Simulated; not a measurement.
Theory: DFT PBE, scalar-relativistic, plane waves, PAW, and for the lanthanide a 4f-in-core norm-conserving potential. All cells share a 630 eV cutoff and Γ-centred k meshes spaced at most about 0.3 Å⁻¹ (about 0.25 or finer for metals, 2π included). No spin polarisation.

Each guess is relaxed in cell and atoms at zero pressure, on a coarse mesh first where it starts far from rest and then on a converged one. The steps can't lower the symmetry of the start, but it can rise. Energies are static (0 K, no zero-point motion).

Two unrelaxed guesses for RbDy4C:

Guess 1.

```yaml
crystal:
  lattice:
    - [5.18111, 0.00000, 0.00000]
    - [-2.59056, 4.48697, 0.00000]
    - [0.00000, 0.00000, 8.24205]
  atoms:
    - { symbol: Rb, position: [0.00000, 0.00000, 0.50000] }
    - { symbol: Dy, position: [0.33333, 0.66667, 0.00000] }
    - { symbol: Dy, position: [0.66667, 0.33333, 0.00000] }
    - { symbol: Dy, position: [0.00000, 0.00000, 0.18621] }
    - { symbol: Dy, position: [0.00000, 0.00000, 0.81379] }
    - { symbol: C, position: [0.00000, 0.00000, 0.00000] }
```

Guess 2.

```yaml
crystal:
  lattice:
    - [0.00000, 4.19316, 4.19316]
    - [4.19316, 0.00000, 4.19316]
    - [4.19316, 4.19316, 0.00000]
  atoms:
    - { symbol: Rb, position: [0.25000, 0.25000, 0.25000] }
    - { symbol: Dy, position: [0.12211, 0.62596, 0.62596] }
    - { symbol: Dy, position: [0.62596, 0.12211, 0.62596] }
    - { symbol: Dy, position: [0.62596, 0.62596, 0.12211] }
    - { symbol: Dy, position: [0.62596, 0.62596, 0.62596] }
    - { symbol: C, position: [0.00000, 0.00000, 0.00000] }
```

Question: Do they relax into the same structure? If not, which is lower?

Answer: No. Guess 1 ends lower, by 1.03 eV/atom. Guess 1: P6/mmm at 31.9 Å³/atom → P6/mmm at 41.2 Å³/atom; Guess 2: F-43m at 24.6 Å³/atom → F-43m at 33.2 Å³/atom. The shortest distance is 2.25 Å (Dy–C) in the end of guess 1 and 3.23 Å (Dy–Dy) in the end of guess 2. End of guess 1. Conventional cell: a = 4.667 Å, c = 13.107 Å. Rb is surrounded by 2 Dy at 4.31 Å and 6 Rb at 4.67 Å; Dy on a site of symmetry -6m2 has 3 Dy at 2.69 Å, 3 C at 2.69 Å and 6 Dy at 3.51 Å; C has 2 Dy at 2.25 Å and 6 Dy at 2.69 Å; 1 more site not described. End of guess 2. Conventional cell: a = 9.267 Å. Rb is surrounded by 12 Dy at 3.85 Å and 4 C at 4.01 Å; Dy is surrounded by 6 Dy at 3.23–3.32 Å, 3 C at 3.84 Å and 3 Rb at 3.85 Å; C is surrounded by 12 Dy at 3.84 Å and 4 Rb at 4.01 Å.

Ends held by symmetry can be saddle points. Even the lowest of the cells shown lies +0.53 eV/atom against the elements. Some candidate types were left out of the draw beforehand, so a known form may be missing.

The lanthanide is trivalent by construction, without f bands, f moments or other valences. The reference runs of the other elements, and any phases without the lanthanide, used 420 eV, which shifts energies against them by under 10 meV/atom. The lanthanide's reference is the lowest of its hcp, dhcp and fcc cells.
